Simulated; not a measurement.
# Na3N: a single-point run

Wanted: a converged single-point run for Na3N, and a check of what comes out. The structure is shown as the input types it.

Computed with an electronic-structure code (density functional or hybrid calculation with the settings of its input, plane waves (as first typed), unless a step's input says otherwise).

3 further runs of the same task are left out: 1 for a known fault of the program, 2 that didn't finish.

**1. The structure to begin with**

It takes space group Pm-3m (No. 221, cubic). The conventional cell has a = 4.709 Å, b = 4.709 Å, c = 4.709 Å, α = 90.00°, β = 90.00°, γ = 90.00°. Around Na (site symmetry 4/mmm) lie 2 N at 2.35 Å. N (site symmetry m-3m) has 6 Na at 2.35 Å as nearest neighbours.

The input asks for a charge of -0.05 e on the cell.

Structure file:

```xyz
4
Lattice="4.7087 0.0000 0.0000 0.0000 4.7087 0.0000 0.0000 0.0000 4.7087" Properties=species:S:1:pos:R:3 pbc="T T T"
Na    2.3544    0.0000    0.0000
Na    0.0000    2.3544    0.0000
Na    0.0000    0.0000    2.3544
N     0.0000    0.0000    0.0000
```

**2. The run**

Contents of input.yaml:

```yaml
crystal:
  lattice:
    - [4.7087246195, 0.0, 0.0]
    - [0.0, 4.7087246195, 0.0]
    - [0.0, 0.0, 4.7087246195]
  atoms:
    - { symbol: Na, position: [0.5, 0.0, 0.0] }
    - { symbol: Na, position: [0.0, 0.5, 0.0] }
    - { symbol: Na, position: [0.0, 0.0, 0.5] }
    - { symbol: "N", position: [0.0, 0.0, 0.0] }
kpoints:
  mp_grid: { grid: [4, 4, 4] }
hamiltonian:
  xc: pbesol
scf:
  occupations: { method: fermi_dirac, width: 0.02 }
  n_extra_bands: 5
  max_iter: 94
output:
  forces: true
  stress: true
  eigenvalues: true
total_charge: -0.05
```

Command:

```sh
$ dft run input.yaml --threads 4 --pin off --max-ram 3686MiB --backend cpu --events-out ev --progress --plain --runs-dir out
```

What happens when this is run?

The run converged and reported no error. That alone doesn't make the input a sound one.

In the input, total_charge is -0.05. The net charge is not the one intended, so the run treats another number of electrons.

To check: delete total_charge (the default then holds).

Cost: of two timed runs behind this (inputs of 4 atoms), the shorter took 0.42 s of wall time and the longer 0.48 s, on 4 threads (processor not recorded). Among them: PBEsol single point, 0.48 s. The program was a development build.
